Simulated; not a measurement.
Method: DFT PBE, scalar-relativistic, plane waves, PAW, and for the lanthanide a 4f-in-core norm-conserving potential. Settings: cutoff 660 eV, Γ-centred meshes spaced at most about 0.3 Å⁻¹, and about 0.25 Å⁻¹ or finer for metals (2π included), Gaussian smearing. No spin polarisation.

All energies are static (0 K, no zero-point motion).

Compare these two cells of SrPr3Hg, each relaxed at this level.

A.

```cif
data_structure
_symmetry_space_group_name_H-M 'Pm-3m'
_symmetry_Int_Tables_number 221
_cell_length_a 5.9981
_cell_length_b 5.9981
_cell_length_c 5.9981
_cell_angle_alpha 90.000
_cell_angle_beta 90.000
_cell_angle_gamma 90.000
_cell_volume 215.79
loop_
_atom_site_label
_atom_site_type_symbol
_atom_site_symmetry_multiplicity
_atom_site_Wyckoff_symbol
_atom_site_fract_x
_atom_site_fract_y
_atom_site_fract_z
_atom_site_occupancy
Sr1 Sr 1 a 0.00000 0.00000 0.00000 1
Pr1 Pr 3 c 0.00000 0.50000 0.50000 1
Hg1 Hg 1 b 0.50000 0.50000 0.50000 1
```

B.

```cif
data_structure
_symmetry_space_group_name_H-M 'P6/mmm'
_symmetry_Int_Tables_number 191
_cell_length_a 6.6740
_cell_length_b 6.6740
_cell_length_c 6.0979
_cell_angle_alpha 90.000
_cell_angle_beta 90.000
_cell_angle_gamma 120.000
_cell_volume 235.22
loop_
_atom_site_label
_atom_site_type_symbol
_atom_site_symmetry_multiplicity
_atom_site_Wyckoff_symbol
_atom_site_fract_x
_atom_site_fract_y
_atom_site_fract_z
_atom_site_occupancy
Sr1 Sr 1 b 0.00000 0.00000 0.50000 1
Pr1 Pr 3 f 0.50000 0.00000 0.00000 1
Hg1 Hg 1 a 0.00000 0.00000 0.00000 1
```

Problem. Which form is favoured at zero pressure, and by what margin per atom?

Solution. A is lower, by 147 meV/atom. A has the antiperovskite type, space group Pm-3m (No. 221), 43.2 Å³/atom and no gap on its mesh; B has space group P6/mmm (No. 191), 47.0 Å³/atom and no gap. Counting all near atoms (those within 1.25 times the shortest distance at each site; a plus sign parts nearer from farther groups), A has Sr 12+8, Pr 2, Hg 6 and B has Sr 2, Pr 6, Hg 8. The denser one is the lower, and pressure would at first widen the difference. Even the lower one lies +0.12 eV/atom against the reference forms of the elements (uncorrected), so neither is stable at this level. In A, around Sr lie 12 Pr at 4.24 Å; Pr has 2 Hg at 3.00 Å, 4 Sr at 4.24 Å and 8 Pr at 4.24 Å; Hg has 6 Pr at 3.00 Å. In B, Sr has 2 Hg at 3.05 Å; Pr is surrounded by 2 Hg at 3.34 Å and 4 Pr at 3.34 Å; Hg is surrounded by 2 Sr at 3.05 Å and 6 Pr at 3.34 Å. Both come from invented guesses.

Spin–orbit coupling, which can matter for Hg, is left out. Cells relaxed within their symmetry can be saddle points.

The lanthanide is trivalent by construction, without f bands, f moments or other valences.
